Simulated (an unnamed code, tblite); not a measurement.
CdAg2SnS4: GFN1-xTB, run from Python

These are simulated results from tblite 0.8.0, not measurements. The cell was built from a prototype and was relaxed with r2SCAN in plane waves (unnamed code). It may be hypothetical. All runs are without spin polarisation.

Space group I-42m (No. 121), tetragonal; a = 5.742 Å, c = 11.927 Å in the conventional setting, 24.58 Å³ an atom. Ag has 4 S at 2.55 Å; Cd has 4 S at 2.56 Å; Sn has 4 S at 2.42 Å; S has 1 Sn at 2.42 Å and 2 Ag at 2.55 Å and 1 Cd at 2.56 Å.

tblite solves periodic systems at the zone centre alone, so the script builds a cluster of 2×2×1 conventional cells (64 atoms), which folds in a coarse mesh of k points.

Input script:

```python
import json
from ase import Atoms
from ase.build import make_supercell
from ase.units import Bohr, GPa, Hartree
from tblite.interface import Calculator

atoms = Atoms(['Ag', 'Ag', 'Cd', 'Sn', 'S', 'S', 'S', 'S'],
              cell=[[-2.87105537, 2.87105537, 5.96363605], [2.87105537, -2.87105537, 5.96363605], [2.87105537, 2.87105537, -5.96363605]],
              scaled_positions=[[0.75, 0.25, 0.5], [0.25, 0.75, 0.5], [0.0, 0.0, 0.0], [0.5, 0.5, 0.0], [0.860583037, 0.860583037, 0.47887371], [0.139416963, 0.618290672, 0.0], [0.618290672, 0.139416963, 0.0], [0.381709328, 0.381709328, 0.52112629]],
              pbc=True)
cluster = make_supercell(atoms, [[0, 2, 2], [2, 0, 2], [1, 1, 0]])
calc = Calculator('GFN1-xTB', cluster.numbers, cluster.positions / Bohr, lattice=cluster.cell[:] / Bohr, periodic=cluster.pbc)
calc.set('temperature', 0.02 / Hartree)
calc.set('max-iter', 150)
res = calc.singlepoint()
levels = res.get('orbital-energies') * Hartree
nv = round(res.get('orbital-occupations').sum() / 2)
cells = len(cluster) // len(atoms)
out = {'energy_per_cell': res.get('energy') * Hartree / cells, 'homo': levels[nv - 1], 'lumo': levels[nv],
       'stress': (-res.get('virial') * Hartree / cluster.get_volume() / GPa).tolist(), 'charges': res.get('charges')[:len(atoms)].tolist(), 'electrons': 2 * nv / cells}
json.dump(out, open('results.json', 'w'))
for key, value in out.items():
    print(key, value)
```

Command: `python run.py`.

The log:

```
------------------------------------------------------------
  cycle        total energy    energy error   density error
------------------------------------------------------------
      1     -206.0428401092  -2.0575660E+02   7.4082283E-01
      2     -208.3720678037  -2.3292277E+00   4.3707209E-01
      3     -209.4939350605  -1.1218673E+00   2.9041533E-01
      4     -209.5475026777  -5.3567617E-02   4.1076668E-02
      5     -209.5880476628  -4.0544985E-02   1.4310465E-02
      6     -209.5940619965  -6.0143338E-03   2.4068176E-03
      7     -209.5940993512  -3.7354687E-05   1.4526058E-03
      8     -209.5940905483   8.8028926E-06   1.1830065E-03
      9     -209.5941468708  -5.6322424E-05   3.4956711E-04
     10     -209.5941470658  -1.9504358E-07   6.7778867E-05
     11     -209.5941471144  -4.8578357E-08   2.6023494E-06
------------------------------------------------------------

energy_per_cell -712.9184056971784
homo -10.165864852528951
lumo -9.97249910161478
stress [[-0.7174080346032122, -4.171267209257403e-06, -7.279963784631288e-07], [-4.171267209180448e-06, -0.7174080346032065, -7.279963772115692e-07], [-7.27996378218863e-07, -7.279963772611306e-07, -1.3442739565926756]]
charges [0.15253391923829018, 0.15253391923829673, 0.2631326221392579, 0.26473490848064474, -0.2082492905717275, -0.20825462619059668, -0.208254626190599, -0.2082392596778253]
electrons 52.0
```

The cycle table is in hartree for the whole cluster, and the lines after it are in eV (the energy for one cell). The printed stress is in GPa and positive in compression, and the pressure is its mean diagonal.

GFN1-xTB gives a gap of 0.19 eV. On the same cell, plane-wave PBE (unnamed code, 6×6×6 k points and the special points) gives a gap of 0.28 eV and r2SCAN a gap of 0.64 eV; on shared hosts these took about 42 and 92 core-seconds on the 8-atom cell. Spin-orbit coupling, left out in all these runs, can cut or reorder the gap by tenths of an eV, up to about 1 eV with Pb or Bi. xTB was fitted to molecules, so gaps, charges and pressures of solids can be far off, and the gap also depends on the size of the cluster.

The same script was run on cells scaled at fixed shape and fractional coordinates:

| volume (Å³/atom) | energy (meV/atom) | pressure (GPa, positive in compression) | gap (eV) |
| --- | --- | --- | --- |
| 21.63 | 65.5 | 9.19 | 0.25 |
| 23.10 | 9.7 | 3.28 | 0.21 |
| 24.58 | 0.0 | -0.93 | 0.19 |
| 26.05 | 23.3 | -3.97 | 0.18 |
| 27.53 | 70.6 | -6.20 | 0.18 |

A Birch-Murnaghan fit puts the minimum at 24.21 Å³/atom, 1.5 % below the given cell, with a bulk modulus of 63.5 GPa at fixed shape.

xTB was fitted mostly to molecules, and a small cluster samples few k points, so gaps, pressures and kinks along a curve can be far from a solid's.

The runs are scalar-relativistic, without spin-orbit coupling.
